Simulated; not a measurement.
Level of theory: DFT PBE, scalar-relativistic, plane waves, PAW. Settings: cutoff 420 eV, Γ-centred meshes spaced at most about 0.3 Å⁻¹, and about 0.25 Å⁻¹ or finer for metals (2π included), Gaussian smearing. No spin polarisation.

Each guess is relaxed in cell and atoms at zero pressure, on a coarse mesh first where it starts far from rest and then on a converged one. The steps can't lower the symmetry of the start, but it can rise. Energies are static (0 K, no zero-point motion).

Two unrelaxed guesses for GaTe₃O₂:

A.

```cif
data_structure
_symmetry_space_group_name_H-M 'P4mm'
_symmetry_Int_Tables_number 99
_cell_length_a 5.4643
_cell_length_b 5.4643
_cell_length_c 5.7860
_cell_angle_alpha 90.000
_cell_angle_beta 90.000
_cell_angle_gamma 90.000
_cell_volume 172.76
loop_
_atom_site_label
_atom_site_type_symbol
_atom_site_symmetry_multiplicity
_atom_site_Wyckoff_symbol
_atom_site_fract_x
_atom_site_fract_y
_atom_site_fract_z
_atom_site_occupancy
Ga1 Ga 1 a 0.00000 0.00000 0.62646 1
Te1 Te 2 c 0.50000 0.00000 0.58458 1
Te2 Te 1 b 0.50000 0.50000 0.25801 1
O1 O 2 c 0.50000 0.00000 0.24512 1
```

B.

```cif
data_structure
_symmetry_space_group_name_H-M 'P6/mmm'
_symmetry_Int_Tables_number 191
_cell_length_a 5.2268
_cell_length_b 5.2268
_cell_length_c 7.0895
_cell_angle_alpha 90.000
_cell_angle_beta 90.000
_cell_angle_gamma 120.000
_cell_volume 167.73
loop_
_atom_site_label
_atom_site_type_symbol
_atom_site_symmetry_multiplicity
_atom_site_Wyckoff_symbol
_atom_site_fract_x
_atom_site_fract_y
_atom_site_fract_z
_atom_site_occupancy
Ga1 Ga 1 a 0.00000 0.00000 0.00000 1
Te1 Te 3 g 0.50000 0.00000 0.50000 1
O1 O 2 c 0.33333 0.66667 0.00000 1
```

**Question.** Do they relax into the same structure? If not, which is lower?

**Answer.** No. A ends lower, by 0.31 eV/atom. A: P4mm at 28.8 Å³/atom → P4mm at 25.5 Å³/atom; B: P6/mmm at 28.0 Å³/atom → P6/mmm at 21.7 Å³/atom. Counting O or Te atoms around Ga (for each partner element, those within 1.25 times its shortest distance or 1.15 times the sum of covalent radii, where it is the nearest in units of that sum or under 1.3; the shortest distance is added where it exceeds 1.18 times the sum of covalent radii), the end of A has Ga 4 and the end of B has Ga 12 from 3.9 Å. The end of B holds Te–Te chains (shortest 2.95 Å); in the end of A the shortest Te–Te distance is 3.06 Å, near bonding range too. End of A. Conventional cell: a = 5.992 Å, c = 4.261 Å. Ga is surrounded by 4 Te at 3.00 Å; Te on a site of symmetry 2mm has 1 O at 1.93 Å, 1 O at 2.33 Å, 2 Ga at 3.00 Å and 2 Te at 3.06 Å; around O lie 1 Te at 1.93 Å, 1 Te at 2.33 Å and 2 Te at 3.44 Å; 1 more site not described. End of B. Conventional cell: a = 7.148 Å, c = 2.947 Å. Ga has 2 Ga at 2.95 Å; around Te lie 4 O at 2.54 Å and 2 Te at 2.95 Å; O has 6 Te at 2.54 Å and 2 O at 2.95 Å.

Ends held by symmetry can be saddle points. Neither end is the lowest form computed: that has space group R-3m (No. 166) and lies 0.36 eV/atom below the better end. These runs have no spin–orbit coupling, which can matter for Te. In P4mm, P6/mmm an odd number of electrons in the primitive cell allows no gap without spin; a larger cell or a magnetic state could open one. Some structure types and database cells were kept out of the candidates from the start, so a known form may be missing.
